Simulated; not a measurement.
A 12-atom cell of Zr3SnO8 built on tetragonal HfO2 (relaxed group Pmm2) was put through the program (plane waves). The cell was relaxed beforehand with r2SCAN.

The cell given to it:
```
CELL_PARAMETERS angstrom
3.57623 0.00000 0.00000
0.00000 7.21872 0.00000
0.00000 0.00000 5.29260
ATOMIC_POSITIONS crystal
Zr 0.50000 0.00000 0.50584
Zr 0.00000 0.75192 0.00090
O 0.50000 0.74689 0.31213
O 0.00000 0.00000 0.19963
O 0.00000 0.00000 0.69754
O 0.50000 0.75454 0.81092
Sn 0.50000 0.50000 0.49186
Zr 0.00000 0.24808 0.00090
O 0.50000 0.25311 0.31213
O 0.00000 0.50000 0.17714
O 0.00000 0.50000 0.68008
O 0.50000 0.24546 0.81092
```

The log, with set-up remarks and timings taken out:
```
scf.n_extra_bands = 7 over 49 filled bands (N_el = 98.0): the run solves 56 bands
Crystal: 12 atoms, lattice volume = 136.633 Å³
Basis set: ecut = 500 eV, 3505 PW (Γ)
Symmetry: 4 space group operations
Space group: Pmm2 (ITA 25)
k-points: 60 of 192 (time reversal used)
NSCF: frozen V_eff on 9 k-points
SCF converged after 8 iterations
Free energy (F): -23190.062749 eV
Fermi energy:    10.389313 eV
--- Per-component energies (eV) ---
  E_band       = -339.463436
  E_kinetic    = 2609.935025
  E_local      = -4848.744130
  E_nonlocal   = 574.613996
  E_hartree    = 1866.540270
  E_xc         = -1434.606666
  E_vxc        = -1590.266693
  E_paw        = -14360.625678
  E_vpaw       = -915.420189
  E_vtau       = 97.317612
  E_ewald      = -7597.169278
  E_core_change = -0.014432
--- Forces (eV/Å), atoms counted from 1 ---
  atom   1  Zr      0.00000      0.00000    -0.00230
  atom   2  Zr      0.00000      0.00061      0.00074
  atom   3  O       0.00000      0.00072      0.00160
  atom   4  O       0.00000      0.00000    -0.00151
  atom   5  O       0.00000      0.00000      0.00204
  atom   6  O       0.00000      0.00053    -0.00129
  atom   7  Sn      0.00000      0.00000    -0.00200
  atom   8  Zr      0.00000    -0.00061      0.00074
  atom   9  O       0.00000    -0.00072      0.00160
  atom  10  O       0.00000      0.00000    -0.00196
  atom  11  O       0.00000      0.00000      0.00365
  atom  12  O       0.00000    -0.00053    -0.00129
--- Stress (GPa, compression-positive) ---
        0.031758       0.000000       0.000000
        0.000000       0.011235       0.000000
        0.000000       0.000000       0.017144
  P = ⅓ Tr σ = 0.0200 GPa (0.200 kbar)
--- Band table (eV; the first three rows and the last of 60) ---
  k-point 0: bands = […, 9.6247, 10.0639, 10.1882, 10.2350, 10.2856, 10.3125, 13.8457, 15.4021, 15.5781, 15.9875, …]
  k-point 1: bands = […, 9.3772, 9.7543, 10.0006, 10.0249, 10.2993, 10.3183, 14.0801, 15.4284, 15.5893, 16.0592, …]
  k-point 2: bands = […, 9.4306, 9.4633, 9.5758, 9.7366, 10.3287, 10.3473, 14.5328, 15.5121, 15.6153, 15.8965, …]
  k-point 59: bands = […, 9.4756, 9.6459, 9.6882, 9.7055, 9.7918, 9.8433, 15.7661, 15.8698, 16.0897, 16.1349, …]
```

The file bands.tsv (bands near the Fermi energy, numbered from 0, rounded):
```tsv
# k_distance	band_44	band_45	band_46	band_47	band_48	band_49	band_50	band_51	band_52
# fermi_ev = 10.389313
# [0, 0, 0] at k_distance = 0.000000
# [0.5, 0, 0] at k_distance = 0.878465
# [0.5, 0.5, 0] at k_distance = 1.313666
# [0, 0.5, 0] at k_distance = 2.192131
# [0, 0, 0.5] at k_distance = 2.928161
# [0.5, 0, 0.5] at k_distance = 3.806627
# [0.5, 0.5, 0.5] at k_distance = 4.241827
# [0, 0.5, 0.5] at k_distance = 5.120293
# [0.385417, -0.5, 0] at k_distance = 6.372679
# levels_relative_to = fermi_ev
0.000	-0.325	-0.201	-0.154	-0.104	-0.077	3.456	5.013	5.189	5.598
0.878	-0.501	-0.441	-0.412	-0.199	-0.054	5.017	5.226	5.417	5.738
1.314	-0.686	-0.392	-0.269	-0.248	-0.001	4.323	5.369	5.480	5.665
2.192	-0.744	-0.530	-0.273	-0.208	-0.058	4.179	5.090	5.422	5.672
2.928	-0.957	-0.825	-0.733	-0.045	-0.026	4.389	5.240	5.272	5.286
3.807	-1.202	-0.856	-0.737	-0.180	-0.148	5.149	5.226	5.666	5.798
4.242	-0.743	-0.701	-0.684	-0.597	-0.546	5.377	5.481	5.700	5.746
5.120	-0.897	-0.711	-0.621	-0.357	-0.339	4.890	5.255	5.373	5.426
6.373	-0.570	-0.451	-0.246	-0.171	0.000	4.330	5.417	5.509	5.679
```
In order the rows are Γ, X, S, Y, Z, U, R, T, S–Y (0.23).

**Question.** Reconstruct the input.

**Answer.**
```yaml
crystal:
  # lattice and atoms as above
kpoints:
  mp_grid: { grid: [8, 4, 6] }
  band_path:
    path:
      - [0.0, 0.0, 0.0]
      - [0.5, 0.0, 0.0]
      - [0.5, 0.5, 0.0]
      - [0.0, 0.5, 0.0]
      - [0.0, 0.0, 0.5]
      - [0.5, 0.0, 0.5]
      - [0.5, 0.5, 0.5]
      - [0.0, 0.5, 0.5]
      - [0.385417, -0.5, 0.0]
    npoints: 1
hamiltonian:
  xc: r2scan
scf:
  occupations: { method: fixed }
  n_extra_bands: 7
output:
  forces: true
  stress: true
  eigenvalues: true
```
The term E_vtau belongs to a meta-GGA, which reads the kinetic-energy density. There is no exchange loop, so no exact exchange. The stress vanishes on a cell relaxed with r2SCAN. A single point prints forces and stress when the output block asks for them. Close relatives of this functional can't be ruled out from these lines alone. This is the file that was run, less any keys that only write grids; thresholds and some counts can't be read off the log exactly.

It took 12 s on 1 × NVIDIA H100 80GB HBM3 with 2 threads of AMD EPYC 7R13 Processor (Zen 3), on a shared host, load about 1.5 per core; peak host memory 1.4 GiB.

Computed, not measured; no magnetism was allowed, and whether the structure is a known phase isn't checked.

No spin-orbit coupling is included; it can move band edges with weight on the heavy atoms by tenths of an eV.
